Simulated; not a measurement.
The elements of this relaxed trial crystal are hidden behind letters.

```
lattice vectors (Å)
   6.1271    0.0000    0.0000
   0.0000    6.1271    0.0000
   0.0000    0.0000    6.1271
fractional positions
X 0.0000 0.0000 0.0000
Z 0.5000 0.0000 0.5000
Z 0.5000 0.5000 0.0000
Z 0.0000 0.5000 0.5000
Q 0.0000 0.5000 0.0000
Q 0.5000 0.5000 0.5000
Q 0.0000 0.0000 0.5000
Q 0.5000 0.0000 0.0000
```

Computed with DFT PBE, scalar-relativistic, plane waves, PAW. Cutoff 420 eV, Γ-centred 6×6×6 mesh (8-atom cell), Gaussian smearing of 0.10 eV, no spin polarisation.

* Space group: Pm-3m (No. 221)
* Conventional cell: a = 6.127 Å
* Volume per atom: 28.75 Å³
* Density: 6.11 g/cm³
* Energy over the elements: −0.10 eV/atom
* Gap on the 6×6×6 mesh of the 8-atom cell: 0 eV (the bands meet within 0.015 eV)

Energies are uncorrected and count from the elements' standard states at the same level.

**Question.** X is a p-block element of period 5, Z is a p-block element of period 4 and Q is a p-block element of period 5. Which elements are they?

**Answer.** X = Sn, Z = Ge, Q = Te, so the formula is SnGe3Te4. Density times volume gives a mean mass of 6.11 × 28.75/1.6605 = 105.8 u per atom, and this set has 105.9 u. Around Sn lie 6 Te at 3.06 Å; Ge has 6 Te at 3.06 Å; Te on a site of symmetry 4/mmm is surrounded by 2 Sn at 3.06 Å and 4 Ge at 3.06 Å; 1 more site not described. Other sets within the hints have nearly the same mass, so mass alone doesn't settle it; this one was computed.

Spin–orbit coupling, which can matter for Te, is left out. The zero gap may come from the functional, which often closes small gaps, or the cell may be a true semimetal. A later test with randomly moved atoms led to a structure 23 meV/atom lower, so this end is a saddle point or a shallow minimum.

Wall time of the runs with 8 atoms in the input, where recorded: PBE single point, 1.8 s; PBE cell relaxation, 6.5 s. They ran on 4 threads of Intel Xeon 6975P-C (Granite Rapids). Launch command: `dft run input.yaml --threads 4 --pin off --max-ram 8192MiB --backend cpu --events-out ev --progress --plain --runs-dir out`. The times give a sense of scale, and aren't a controlled comparison. The hosts were shared, so the times are rough. The program was a development build.
